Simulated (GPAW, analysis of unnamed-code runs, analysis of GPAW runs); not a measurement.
# Mn on a Ga site in GaAs: charge-transition level against experiment (GPAW), part 3 of 4

Aim: the charge-transition level of the Mn on a Ga site in GaAs, to be set beside the measurement. Set-up: PBE, plane waves 150 eV, 32-site cell, PBE lattice, k: the single point 1/4 1/4 1/4 then 2x2x2 shifted, dielectric constants 10.9 and 12.9 (handbook). The model is a cell of 32 host atoms with 1 Ga taken out and 1 Mn put in. The level is the Fermi energy at which two charge states have equal formation energy, after a correction for the images of the charge.

GPAW 26.7.0; PBE, plane waves 150 eV, 32-site cell, PBE lattice, k: the single point 1/4 1/4 1/4 then 2x2x2 shifted, dielectric constants 10.9 and 12.9 (handbook).

So far: Set-up; Relaxation, charge 0; Single point, charge 0.

## (4) Relaxation, charge −1

Level of this step: GPAW plane-wave PAW DFT, PBE; relaxation of all atoms of a defect supercell (GPAW).

The input, run.py:

```python
import numpy as np
from ase.io import read, write
from ase.parallel import parprint, world
from gpaw import GPAW, PW
from ase.optimize import BFGS

atoms = read('POSCAR')
magmoms = np.zeros(len(atoms))
magmoms[[6]] = 5 / 1
atoms.set_initial_magnetic_moments(magmoms)
calc = GPAW(mode=PW(150),
            xc='PBE',
            kpts=[[0.25, 0.25, 0.25]],
            charge=-1,
            occupations={'name': 'fermi-dirac', 'width': 0.01, 'fixmagmom': True},
            nbands=81,
            convergence={'density': 1e-05, 'forces': 0.001},
            maxiter=150,
            symmetry='off',
            txt='gpaw.txt')
atoms.calc = calc
opt = BFGS(atoms, trajectory='relax.traj', logfile='-')
done = opt.run(fmax=0.02, steps=80)
parprint('Converged:', done)
energy = atoms.get_potential_energy()
forces = atoms.get_forces()
parprint(f'Energy: {energy:.6f} eV, largest force {np.linalg.norm(forces, axis=1).max():.4f} eV/A')
calc.write('gs.gpw')
write('final.xyz', atoms)
parprint('Moments:', atoms.get_magnetic_moments().round(3))
for s in range(calc.get_number_of_spins()):
    parprint('Levels (eV), spin', s, calc.get_eigenvalues(kpt=0, spin=s)[-16:].round(3))
```

The input, POSCAR:

```
Ga Mn Ga As
 1.0000000000000000
    -5.7641435116698663    5.7641435116698521   -5.7641435116698503
     5.7641435116698725    5.7641435116698574    5.7641435116698645
     5.7641435116698778   -5.7641435116698574   -5.7641435116698645
 Ga  Mn  Ga  As 
   6   1   9  16
Direct
 -0.0046180326455832 -0.0054174237052465 -0.0048535113724847
  0.0052306112579160  0.2518861415327213  0.7498485401150330
[... 1 atom line left out ...]
  0.0058087137278268  0.7544841674934545  0.2528237894172962
[... 1 atom line left out ...]
  0.2552984549454111  0.2542028112159362  0.5011128106612309
  0.2500206915913861  0.4951206749401171  0.2503371430763113
  0.2514548443546738  0.7513959420677537  0.0057744658194996
  0.4991517250530769 -0.0038884665988314  0.5021538423702891
[... 4 atom lines left out ...]
  0.7551588499532602  0.2497979771775763  0.0023319195400428
[... 1 atom line left out ...]
  0.7450158742269638  0.7449602756883275  0.4983172824614638
[... 2 atom lines left out ...]
  0.0013480095092580  0.5020735664597592  0.2464364105872445
[... 2 atom lines left out ...]
  0.2491377312774860  0.2472162022982038  0.2443500580073141
  0.2539906021558048  0.5014719660151773 -0.0019502441973272
[... 4 atom lines left out ...]
  0.4962302595650551  0.7497597049868657  0.5022969388164622
[... 3 atom lines left out ...]
  0.7500711803702287  0.7497301284980157  0.2549332631707743
```

Command:

```console
$ OMP_NUM_THREADS=1 mpirun -n 4 gpaw python run.py > stdout
```

The log of the run:

```text
__  _  _
 | _ |_)|_||  |
 |__||  | ||/\| - 26.7.0

Input parameters:
  mode=PW(ecut=150.0),
  charge=-1,
  convergence={'density': 1e-05, 'forces': 0.001},
  kpts=KPoints(kpts=array([[0.25, 0.25, 0.25]])),
  maxiter=150,
  nbands=81,
  occupations=Occupations(name='fermi-dirac', width=0.01, fixmagmom=True),
  symmetry=Symmetry(point_group=False, time_reversal=False),
  xc=XC(name='PBE')

Diagonalizing LCAO Hamiltonian
Converting LCAO to pw mode

                               Ga As

                                     Ga
                           As
                        Ga
                             As As
                             Mn
                    As         Ga As
                 Ga Ga   As        Ga  As
                      Ga             Ga
             As            As As
                            Ga
                  As            As
               Ga            Ga  Ga
                       As
                    Ga
                         As As
                          Ga

Atoms  # Å, Bohr magnetons
|    | symbol |         x |         y |         z |    initial magnetic moments |
|----|--------|-----------|-----------|-----------|-----------------------------|
|  0 |     Ga | -0.032584 | -0.029869 |  0.023369 | ( 0.0000,  0.0000,  0.0000) |
|  1 |     Ga |  5.743992 | -2.840177 | -2.900477 | ( 0.0000,  0.0000,  0.0000) |
|  2 |     Ga |  5.751406 | -0.048142 |  0.004481 | ( 0.0000,  0.0000,  0.0000) |
|  3 |     Ga |  5.772785 |  2.925125 |  2.858160 | ( 0.0000,  0.0000,  0.0000) |
|  4 |     Ga |  2.843225 | -2.911933 | -5.754182 | ( 0.0000,  0.0000,  0.0000) |
|  5 |     Ga |  2.882171 |  0.048352 | -2.894802 | ( 0.0000,  0.0000,  0.0000) |
|  6 |     Mn |  2.855771 |  2.852123 | -0.030188 | ( 0.0000,  0.0000,  5.0000) |
|  7 |     Ga |  2.915017 |  5.747291 |  2.848447 | ( 0.0000,  0.0000,  0.0000) |
|  8 |     Ga | -0.005109 | -0.039718 | -5.794083 | ( 0.0000,  0.0000,  0.0000) |
|  9 |     Ga | -0.001768 |  2.849915 | -2.920318 | ( 0.0000,  0.0000,  0.0000) |
| 10 |     Ga | -0.008300 |  5.803127 | -0.030189 | ( 0.0000,  0.0000,  0.0000) |
| 11 |     Ga |  5.793062 |  2.921975 | -2.873616 | ( 0.0000,  0.0000,  0.0000) |
| 12 |     Ga | -2.871846 |  2.833212 | -5.767003 | ( 0.0000,  0.0000,  0.0000) |
| 13 |     Ga | -2.899531 |  5.779274 | -2.926414 | ( 0.0000,  0.0000,  0.0000) |
| 14 |     Ga |  2.884851 |  2.873524 | -5.813329 | ( 0.0000,  0.0000,  0.0000) |
| 15 |     Ga |  2.872052 |  5.716064 | -2.872693 | ( 0.0000,  0.0000,  0.0000) |
| 16 |     As |  4.290647 | -4.360029 | -4.332222 | ( 0.0000,  0.0000,  0.0000) |
| 17 |     As |  4.356557 | -1.411065 | -1.419063 | ( 0.0000,  0.0000,  0.0000) |
| 18 |     As |  4.306749 |  1.481299 |  1.465759 | ( 0.0000,  0.0000,  0.0000) |
| 19 |     As |  4.280810 |  4.306532 |  4.343993 | ( 0.0000,  0.0000,  0.0000) |
| 20 |     As |  1.475796 | -1.419752 | -4.352068 | ( 0.0000,  0.0000,  0.0000) |
| 21 |     As |  1.397393 |  1.452587 | -1.419545 | ( 0.0000,  0.0000,  0.0000) |
| 22 |     As |  1.415277 |  4.365836 |  1.437760 | ( 0.0000,  0.0000,  0.0000) |
| 23 |     As |  7.231425 |  1.450924 | -1.399643 | ( 0.0000,  0.0000,  0.0000) |
| 24 |     As | -1.443200 |  1.391872 | -4.314261 | ( 0.0000,  0.0000,  0.0000) |
| 25 |     As | -1.485404 |  4.317864 | -1.463485 | ( 0.0000,  0.0000,  0.0000) |
| 26 |     As |  4.288090 |  1.466662 | -4.347949 | ( 0.0000,  0.0000,  0.0000) |
| 27 |     As |  4.356692 |  4.286753 | -1.433932 | ( 0.0000,  0.0000,  0.0000) |
| 28 |     As | -4.298874 |  4.317801 | -4.366519 | ( 0.0000,  0.0000,  0.0000) |
| 29 |     As |  1.475780 |  1.405408 | -7.210030 | ( 0.0000,  0.0000,  0.0000) |
| 30 |     As |  1.477720 |  4.313738 | -4.290451 | ( 0.0000,  0.0000,  0.0000) |
| 31 |     As |  1.467506 |  7.175598 | -1.471438 | ( 0.0000,  0.0000,  0.0000) |

Unit cell  # Å
| periodic |         x |         y |         z |  lengths |     angles |
|----------|-----------|-----------|-----------|----------|------------|
|      yes | -5.764144 |  5.764144 | -5.764144 | 9.983789 | 109.471221 |
|      yes |  5.764144 |  5.764144 |  5.764144 | 9.983789 | 109.471221 |
|      yes |  5.764144 | -5.764144 | -5.764144 | 9.983789 | 109.471221 |

Number of symmetries: 1
Symmetry operations  # r_c * U_cc + t_c -> r_c
|   | kind |            matrix            |
|---|------|------------------------------|
| 0 |  E   |  1, 0, 0,  0, 1, 0,  0, 0, 1 |

BZ-sampling:
  Number of BZ points: 1
  Number of IBZ points: 1

K-points  # in reciprocal-cell coordinates
|   |                                coordinates |     weight |
|---|--------------------------------------------|------------|
| 0 | (  0.25000000,   0.25000000,   0.25000000) | 1.00000000 |

Plane wave coefficients: 3136
Cutoff: 150.0 eV

Spin-components: 2 (collinear spins)
Bands:           81
Projectors:      161
Spin-degeneracy: 1
Datatype:        complex128

Density:
  Valence electrons: 140.0
  Components: 2
  Grid points: [30 30 30]
  Charge: -1.0  # |e|

Potential:
  Grid points: [30 30 30]

species:
  Ga:
    name:    Gallium
    Z:       31.0
    valence: 3
    core:    28
    charge:  0.0  # [|e|]
    compensation charges:
      type: gauss
      rc: 0.37  # [Å]
      lmax: 2
    cutoffs:
      filter: 2.06  # [Å]
      core: 4.17  # [Å]
    projectors
    | kind |    occ | energy [eV] | rcut [Å] |
    |------|--------|-------------|----------|
    |   4s |  2.000 |      -8.945 |    1.164 |
    |   4p |  1.000 |      -2.580 |    1.164 |
    |    s |        |      18.266 |    1.164 |
    |    p |        |      24.631 |    1.164 |
    |    d |        |       0.000 |    1.164 |

    Using partial waves for Ga as LCAO basis

  Mn:
    name:    Manganese
    Z:       25.0
    valence: 15
    core:    10
    charge:  0.0  # [|e|]
    compensation charges:
      type: gauss
      rc: 0.38  # [Å]
      lmax: 2
    cutoffs:
      filter: 2.14  # [Å]
      core: 0.86  # [Å]
    projectors
    | kind |    occ | energy [eV] | rcut [Å] |
    |------|--------|-------------|----------|
    |   3s |  2.000 |     -85.859 |    1.275 |
    |   4s |  2.000 |      -5.106 |    1.275 |
    |   3p |  6.000 |     -54.597 |    1.281 |
    |   4p |  0.000 |      -1.371 |    1.281 |
    |   3d |  5.000 |      -6.771 |    1.138 |
    |    d |        |      20.441 |    1.138 |

    Using partial waves for Mn as LCAO basis

  As:
    name:    Arsenic
    Z:       33.0
    valence: 5
    core:    28
    charge:  0.0  # [|e|]
    compensation charges:
      type: gauss
      rc: 0.33  # [Å]
      lmax: 2
    cutoffs:
      filter: 1.87  # [Å]
[...]
|iter:   1| | -125.172215c| -5.78 |       |      |  +5.0000|
|iter:   2| | -125.172209c| -7.25 | -3.72 |      |  +5.0000|
|iter:   3| | -125.172190c| -6.76 | -3.77 |      |  +5.0000|
|iter:   4| | -125.172188c| -7.29 | -4.18 |      |  +5.0000|
|iter:   5| | -125.172188c| -7.44c| -4.56 |      |  +5.0000|
|iter:   6| | -125.172188c| -7.99c| -4.70 |      |  +5.0000|
|iter:   7| | -125.172188c| -8.42c| -5.04c|-1.85 |  +5.0000|
|iter:   8| | -125.172188c| -8.91c| -5.39c|-3.44c|  +5.0000|

Converged in 8 steps
Energy contributions relative to reference atoms: (reference = -1808831.738609)

Energy contributions:
  Kinetic:         378.590057
  Coulomb:        -323.213092
  Zero:              1.511731
  External:          0.000000
  Xc:             -182.060884
  Entropy:          -0.000000
  Spinorbit:         0.000000
  ----------------------------
  Free energy:    -125.172188
  Extrapolated:   -125.172188

dipole moment: (55.335770, 54.823181, 135.931768)  # |e|*Ang

Total magnetic moment: (0.000000, 0.000000, 5.000000)

Local magnetic moments
|        x |        y |        z |
|----------|----------|----------|
[...]
Fermi levels: 5.394, 4.483
Eigenvalues  # (at kpt = [0.250, 0.250, 0.250])
| band index |      eig [eV] | occ [0-1] |      eig [eV] | occ [0-1] |
|------------|---------------|-----------|---------------|-----------|
[...]
|        ... |               |           |               |           |
[...]
|        ... |               |           |               |           |
[...]
Gap: 1.278 eV
Transition (v -> c):
  (s=0, k=0, n=72, [0.25, 0.25, 0.25]) -> (s=0, k=0, n=73, [0.25, 0.25, 0.25])
No difference between direct/indirect transitions

Forces  # eV/Ang
|        x |        y |        z |
|----------|----------|----------|
[...]
Ga As

                                     Ga
                           As
                        Ga
                             As As
                             Mn
                 Ga As         Ga As
                     Ga  As        Ga  As
                      Ga             Ga
             As            As As
                            Ga
                  As            As
               Ga            Ga  Ga
                       As
                     Ga
                         As As
                          Ga

Atoms  # Å, Bohr magnetons
|    | symbol |         x |         y |         z |    initial magnetic moments |
|----|--------|-----------|-----------|-----------|-----------------------------|
[...]
|  6 |     Mn |  2.876880 |  2.878077 | -0.006518 | ( 0.0000,  0.0000,  3.9956) |
[...]
|  8 |     Ga |  0.001899 | -0.004357 | -5.812285 | ( 0.0000,  0.0000,  0.0073) |
|  9 |     Ga | -0.008374 |  2.835501 | -2.892078 | ( 0.0000,  0.0000,  0.0073) |
| 10 |     Ga | -0.008751 |  5.764404 |  0.029291 | ( 0.0000,  0.0000,  0.0073) |
| 11 |     Ga |  5.767312 |  2.915336 | -2.891889 | ( 0.0000,  0.0000,  0.0073) |
| 12 |     Ga | -2.885188 |  2.876522 | -5.774016 | ( 0.0000,  0.0000,  0.0017) |
| 13 |     Ga | -2.845474 |  5.760846 | -2.890527 | ( 0.0000,  0.0000,  0.0074) |
| 14 |     Ga |  2.876586 |  2.877364 | -5.773468 | ( 0.0000,  0.0000,  0.0017) |
| 15 |     Ga |  2.919287 |  5.755362 | -2.890006 | ( 0.0000,  0.0000,  0.0074) |
[...]
| 24 |     As | -1.457549 |  1.420855 | -4.347371 | ( 0.0000,  0.0000,  0.0079) |
| 25 |     As | -1.432437 |  4.305927 | -1.436955 | ( 0.0000,  0.0000,  0.0079) |
| 26 |     As |  4.305204 |  1.452647 | -4.316809 | ( 0.0000,  0.0000,  0.0079) |
| 27 |     As |  4.334038 |  4.323835 | -1.457131 | ( 0.0000,  0.0000,  0.0041) |
| 28 |     As | -4.311008 |  4.331115 | -4.345236 | ( 0.0000,  0.0000,  0.0079) |
| 29 |     As |  1.450422 |  1.450527 | -7.228703 | ( 0.0000,  0.0000,  0.0079) |
| 30 |     As |  1.450899 |  4.302712 | -4.314783 | ( 0.0000,  0.0000,  0.0079) |
| 31 |     As |  1.452660 |  7.185294 | -1.437214 | ( 0.0000,  0.0000,  0.0079) |

Unit cell  # Å
| periodic |         x |         y |         z |  lengths |     angles |
|----------|-----------|-----------|-----------|----------|------------|
|      yes | -5.764144 |  5.764144 | -5.764144 | 9.983789 | 109.471221 |
|      yes |  5.764144 |  5.764144 |  5.764144 | 9.983789 | 109.471221 |
|      yes |  5.764144 | -5.764144 | -5.764144 | 9.983789 | 109.471221 |

convergence criteria:
- Maximum integral of absolute [dens]ity change: 1e-05 electrons / valence electron
- Maximum change in the atomic [forces] across last 2 cycles: 0.001 eV/Ang OR
Maximum error relative to the maximum force is below inf
- Maximum [total energy] change in last 3 cyles: 0.0005 eV / valence electron
- Maximum integral of absolute [eigenst]ate change: 4e-08 eV^2 / valence electron
maximum number of iterations: 150

SCF iterations
|iter     | |      energy | eigst |  dens |force |  magmom |
|---------|-|-------------|-------|-------|------|---------|
|iter:   1| | -125.172371c| -5.59 |       |      |  +5.0000|
|iter:   2| | -125.172363c| -7.05 | -3.64 |      |  +5.0000|
|iter:   3| | -125.172337c| -6.60 | -3.69 |      |  +5.0000|
|iter:   4| | -125.172334c| -7.10 | -4.08 |      |  +5.0000|
|iter:   5| | -125.172334c| -7.21 | -4.45 |      |  +5.0000|
|iter:   6| | -125.172333c| -7.79c| -4.58 |      |  +5.0000|
|iter:   7| | -125.172333c| -8.19c| -4.94 |      |  +5.0000|
|iter:   8| | -125.172333c| -8.68c| -5.29c|-1.81 |  +5.0000|
|iter:   9| | -125.172333c| -9.33c| -5.81c|-4.22c|  +5.0000|

Converged in 9 steps
Energy contributions relative to reference atoms: (reference = -1808831.738609)

Energy contributions:
  Kinetic:         378.608586
  Coulomb:        -323.228175
  Zero:              1.511774
  External:          0.000000
  Xc:             -182.064518
  Entropy:          -0.000000
  Spinorbit:         0.000000
  ----------------------------
  Free energy:    -125.172333
  Extrapolated:   -125.172333

dipole moment: (55.321955, 54.817154, 135.917229)  # |e|*Ang

Total magnetic moment: (0.000000, 0.000000, 5.000000)

Local magnetic moments
|        x |        y |        z |
|----------|----------|----------|
[...]
Fermi levels: 5.394, 4.483
Eigenvalues  # (at kpt = [0.250, 0.250, 0.250])
| band index |      eig [eV] | occ [0-1] |      eig [eV] | occ [0-1] |
|------------|---------------|-----------|---------------|-----------|
[...]
|        ... |               |           |               |           |
[...]
|         71 |         4.391 |     1.000 |         5.755 |     0.000 |
|         72 |         4.392 |     1.000 |         5.756 |     0.000 |
|         73 |         5.671 |     0.000 |         5.983 |     0.000 |
|         74 |         5.671 |     0.000 |         6.156 |     0.000 |
|         75 |         5.672 |     0.000 |         6.159 |     0.000 |
|         76 |         5.930 |     0.000 |         6.159 |     0.000 |
|         77 |         6.504 |     0.000 |         6.515 |     0.000 |
|        ... |               |           |               |           |
|         80 |         6.546 |     0.000 |         6.593 |     0.000 |

Gap: 1.279 eV
Transition (v -> c):
  (s=0, k=0, n=72, [0.25, 0.25, 0.25]) -> (s=0, k=0, n=73, [0.25, 0.25, 0.25])
No difference between direct/indirect transitions

Forces  # eV/Ang
|        x |        y |        z |
|----------|----------|----------|
[...]
|  0.00703 |  0.00637 |  0.00266 |  # As  24
| -0.00184 |  0.00021 | -0.00101 |  # As  25
|  0.01223 | -0.00356 | -0.00817 |  # As  26
| -0.01226 |  0.00756 | -0.00229 |  # As  27
| -0.00265 | -0.00085 |  0.00277 |  # As  28
| -0.00523 | -0.00059 |  0.00348 |  # As  29
| -0.00459 |  0.00025 | -0.01560 |  # As  30
| -0.00352 |  0.00947 |  0.00181 |  # As  31

# Writing to gs.gpw (mode='')
```

The run converged, but on settings that a careful run would not use, so its numbers are not the defect's.

[end of part 3 of 4]

[Logs are printed without paths, hosts, clocks, repeated set-up lines and the standing remarks that a program may print on its own settings, such as how far it seeks lower states.]

[Hosts, paths, dates, database ids (printed as entryN), source tags and the programs' standing remarks are cut or masked in the printed files.]

[For some hosts the program warned that the k-mesh of the response run may be too coarse for force constants and the static dielectric constant; such warnings are not shown here.]
